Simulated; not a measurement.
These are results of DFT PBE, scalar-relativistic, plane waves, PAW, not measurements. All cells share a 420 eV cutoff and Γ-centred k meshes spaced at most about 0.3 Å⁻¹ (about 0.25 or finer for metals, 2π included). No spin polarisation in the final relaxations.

These are static total energies at zero pressure.

Two relaxed structures of SnGe3Se4:

A.

```yaml
crystal:
  lattice:
    - [5.77523, 0.00000, 0.00000]
    - [0.00000, 5.77523, 0.00000]
    - [0.00000, 0.00000, 5.77523]
  atoms:
    - { symbol: Sn, position: [0.00000, 0.00000, 0.00000] }
    - { symbol: Ge, position: [0.50000, 0.00000, 0.50000] }
    - { symbol: Ge, position: [0.00000, 0.50000, 0.50000] }
    - { symbol: Ge, position: [0.50000, 0.50000, 0.00000] }
    - { symbol: Se, position: [0.50000, 0.50000, 0.50000] }
    - { symbol: Se, position: [0.00000, 0.50000, 0.00000] }
    - { symbol: Se, position: [0.50000, 0.00000, 0.00000] }
    - { symbol: Se, position: [0.00000, 0.00000, 0.50000] }
```

B.

```yaml
crystal:
  lattice:
    - [4.08584, 0.00000, 0.00000]
    - [0.00000, 4.08584, 0.00000]
    - [0.00000, 0.00000, 11.54333]
  atoms:
    - { symbol: Sn, position: [0.50000, 0.50000, 0.00000] }
    - { symbol: Ge, position: [0.00000, 0.00000, 0.74381] }
    - { symbol: Ge, position: [0.50000, 0.50000, 0.50000] }
    - { symbol: Ge, position: [0.00000, 0.00000, 0.25619] }
    - { symbol: Se, position: [0.00000, 0.00000, 0.50000] }
    - { symbol: Se, position: [0.50000, 0.50000, 0.25849] }
    - { symbol: Se, position: [0.00000, 0.00000, 0.00000] }
    - { symbol: Se, position: [0.50000, 0.50000, 0.74151] }
```

Question: Which arrangement of the elements on these sites is preferred, and by what margin?

Answer: B is lower, by 7 meV/atom. The two share one framework of sites and differ in which element sits where. A has Sn and Ge ordered on rock salt sites, space group Pm-3m (No. 221), 24.1 Å³/atom and no gap on its mesh; B has Sn and Ge ordered on rock salt sites, space group P4/mmm (No. 123), 24.1 Å³/atom and no gap. Counting Ge or Se atoms around Sn (for each partner element, those within 1.25 times its shortest distance or 1.15 times the sum of covalent radii, where it is the nearest in units of that sum or under 1.3), A and B both have Sn 6. Both come from invented guesses. A third cell relaxed alike, in R-3m, lies 14 meV/atom below the lower of the two.

The zero gap of Pm-3m, P4/mmm may come from the functional, which often closes small gaps, or the cell may be a true semimetal. Cells relaxed within their symmetry can be saddle points.

Cost: 3 of the runs behind this (PBE cell relaxation; inputs of 8 atoms) took 31 s to 5.1 min of wall time each, on one thread of Intel Xeon 6975P-C (Granite Rapids). Launch command: `dft run input.yaml --threads 1 --pin off --max-ram 2560MiB --backend cpu --events-out ev --progress --plain --runs-dir out`. The hosts were shared, and the program was a development build.
